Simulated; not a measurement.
An input:

```yaml
crystal:
  lattice:
    - [0.0, 2.4109976002, 2.4109976002]
    - [2.4109976002, 0.0, 2.4109976002]
    - [2.4109976002, 2.4109976002, 0.0]
  atoms:
    - { symbol: Lu, position: [0.0, 0.0, 0.0] }
hamiltonian:
  xc: r2scan
  pseudopotentials:
    kind: paw
    paw:
      Lu: "pseudopotentials/Lu.paw"
basis:
  ecutwfc: 500
  fft_grid_basis: typed
kpoints:
  mp_grid: { grid: [13, 13, 13], shift: [0, 0, 0] }
magnetization:
  spin_polarized: false
scf:
  occupations: { method: fermi_dirac, width: 0.1 }
  lower_state_search: "off"
output:
  stress: true
```

Output

```
Engine: dft, x86_64-unknown-linux-gnu
Pseudopotentials: kind: paw
Pseudopotential: Lu, paw, valence charge 25, recommended cutoff 500 eV (meta_gga) 
Functional definition: r2SCAN
  parameter k0 = 0.174
  parameter k1 = 0.065
  parameter a1 = 4.9479
  exchange = r2scan_x(k0 = k0, k1 = k1, a1 = a1)
  correlation = r2scan_c
Crystal: 1 atoms, lattice volume = 28.030 Å³
Basis set: ecut = 500 eV, 725 PW (Γ), exchange–correlation on 100×100×100 points (64 copies of the dense FFT grid, shifted against one another)
Bands: 17, of which v1, the nominal top of the filled ones, is band 13 counted from 1 (12 counted from 0)
Symmetry: 48 space group operations
Space group: Fm-3m (ITA 225), of the structure as read, at distance tolerance 3.0e-5 Å
k-points: 84 of 2197
Non-local potential: Lu, projectors of the file, l = 0: 3, l = 1: 2, l = 2: 2, l = 3: 3
PAW form: soft (Blöchl's): semilocal exchange-correlation on the pseudo side does not see the compensation charge
PAW frozen core: Lu, regenerated for the run's functional (the file was generated under x = pbe(κ = 0.804, μ = 0.2195149727645171), c = pbe(β = 0.06672455060314922))
PAW one-centre angular grid: Lu, 974 points (default); XC on 160 Gauss nodes
Initial density: superposition of atomic densities (neutral atoms: chi_scale 0, normalization atom), corrected by the library's trained network
Initial wavefunctions: pseudopotential atomic-orbital guess
Functional: x = r2scan, c = r2scan; τ floored in thin density (d = 2e-4 eV/Å³)
SCF iter   1: F=-14743.613199 eV  HF=-14743.665266 eV  |F-HF|=5.21e-2  |Δ(HF+E_count)|=         —  Δρ=9.08e-3  dr2=1.56e-2  dr2_τ=1.12e-2  ethr=1.77e-3  ⟨swp⟩=5.1  Hψ=8214  notcnv=0
SCF iter   2: F=-14743.645741 eV  HF=-14743.663008 eV  |F-HF|=1.73e-2  |Δ(HF+E_count)|=   2.26e-3  Δρ=6.18e-3  dr2=4.13e-3  dr2_τ=1.98e-3  ethr=6.24e-5  ⟨swp⟩=3.0  Hψ=5251  notcnv=0
SCF iter   3: F=-14743.658776 eV  HF=-14743.658346 eV  |F-HF|=4.30e-4  |Δ(HF+E_count)|=   4.66e-3  Δρ=3.23e-3  dr2=1.08e-3  dr2_τ=1.02e-4  ethr=1.65e-5  ⟨swp⟩=2.2  Hψ=3682  notcnv=0
SCF iter   4: F=-14743.658554 eV  HF=-14743.659101 eV  |F-HF|=5.47e-4  |Δ(HF+E_count)|=   7.55e-4  Δρ=8.36e-4  dr2=1.91e-4  dr2_τ=6.45e-6  ethr=4.34e-6  ⟨swp⟩=2.0  Hψ=2853  notcnv=0
SCF iter   5: F=-14743.658965 eV  HF=-14743.659011 eV  |F-HF|=4.56e-5  |Δ(HF+E_count)|=   9.03e-5  Δρ=2.73e-4  dr2=3.16e-5  dr2_τ=4.12e-7  ethr=7.62e-7  ⟨swp⟩=2.1  Hψ=2822  notcnv=0
SCF iter   6: F=-14743.658994 eV  HF=-14743.659004 eV  |F-HF|=1.04e-5  |Δ(HF+E_count)|=   6.27e-6  Δρ=7.20e-5  dr2=1.14e-6  dr2_τ=1.97e-7  ethr=1.26e-7  ⟨swp⟩=2.0  Hψ=2448  notcnv=0
SCF iter   7: F=-14743.659001 eV  HF=-14743.659001 eV  |F-HF|=1.61e-8  |Δ(HF+E_count)|=   3.05e-6  Δρ=1.41e-5  dr2=3.15e-8  dr2_τ=7.61e-9  ethr=4.00e-10  ⟨swp⟩=4.8  Hψ=8819  notcnv=0
SCF 1 converged in 7 iterations: F = -14743.659001 eV  dr2 = 3.15e-8
SCF converged after 7 iterations
Free energy (F): -14743.659001 eV
Harris-Foulkes:  -14743.659001 eV  (|F-HF|=1.61e-8)
Internal energy: -14743.611830 eV  (E = F + TS)
E sigma→0 (E₀):  -14743.635416 eV
Entropy (-TS):   -0.047171 eV (-47.171 meV/atom)
Fermi energy:    14.301005 eV
--- Per-component energies (eV) ---
  E_band       = 1.425271
  E_kinetic    = 419.492811
  E_local      = -6640.445961  (includes V_loc(G=0)·N_el)
  E_nonlocal   = 570.297582
  E_hartree    = 2782.974739
  E_xc         = -214.057828
  E_vxc        = -291.653076  (∫ρ·V_xc dr)
  E_paw        = -7383.954292  (= ΣΔE_a)
  E_vpaw       = 361.791244  (= ΣTr[D̂ρ^β])
  E_aug_tail   = 0.000014  (compensation charges beyond the density's cutoff)
  E_vtau       = 15.984642  (kinetic-family band-sum trace: ∫τ·v_τ [+ j·A + Jᵃ·Aᵃ] dr)
  E_ewald      = -4278.596417
  E_core_change = 0.677523  (= ΣΔE_core)
  E_smearing   = -0.047171  (= −TS)
  E_closure    = 0.000000  (closes the sum)
  Σ components = -14743.659001   (vs F -14743.659001, Δ=0.00e0)
--- Stress (GPa, compression-positive) ---
        1.738140       0.000000      -0.000000
       -0.000000       1.738140       0.000000
       -0.000000      -0.000000       1.738140
  P = ⅓ Tr σ = 1.7381 GPa (17.381 kbar)
```

Launched by

```sh
dft run input.yaml --threads 1 --pin off --max-ram 3584MiB --backend cpu --events-out ev --progress --plain --runs-dir out
```

On 1 thread of Intel(R) Xeon(R) Platinum 8259CL CPU @ 2.50GHz (Skylake/Cascade Lake) (shared host) this took about 8.3 s of wall time and 8.2 s of CPU time.
